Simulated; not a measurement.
**Structures of RuSe$_{3}$: which is lowest?**

Plane-wave DFT with scalar-relativistic PAW potentials, cutoff 420 eV, Γ-centred meshes chosen by cell and gap, Gaussian smearing with energies taken to zero width. Every cell was relaxed (cell and atoms) in a run of its own, within the symmetry of its start. Functional: PBE.

Relaxed structures (starts from databases or built by putting these elements on another compound's sites):
A. Fm-3m, 4 atoms in the computed cell, a = 6.532 Å; sites (symmetry × multiplicity) Ru m-3m × 4, Se -43m × 8 + m-3m × 4; start: built
B. P6_3/mmc, 8 atoms in the computed cell, a = 8.085 Å, c = 3.414 Å; sites (symmetry × multiplicity) Ru -6m2 × 2, Se mm2 × 6; start: built

Q: Rank them by energy. Could pressure change the order?

A:
| structure | group | E − E(lowest) (meV/atom) | V (Å³/atom) | gap on mesh (eV) |
| --- | --- | --- | --- | --- |
| B | P6_3/mmc | 0.0 | 24.16 | 0.00 |
| A | Fm-3m | 540 | 17.42 | 0.00 |

B is lowest, 540 meV/atom under A. A is denser by 6.74 Å³/atom, so pressure favours it: ΔE/ΔV, with ΔE in eV and 1 eV/Å³ = 160.2 GPa, gives about 13 GPa for equal enthalpy if both cells were rigid, a rough figure since the two compress differently. Other structures may lie lower than all of these, and vibrations aren't counted.

Cost: of two timed runs behind this (PBE cell relaxation; inputs of 4 to 8 atoms), the shorter needed 49 s of wall time and the longer 2.5 min, on one thread of Arm Neoverse V1. Launch command: `dft run input.yaml --threads 1 --pin off --max-ram 2560MiB --backend cpu --events-out ev --progress --plain --runs-dir out`. The hosts were shared, so the times are rough. The program was a development build.
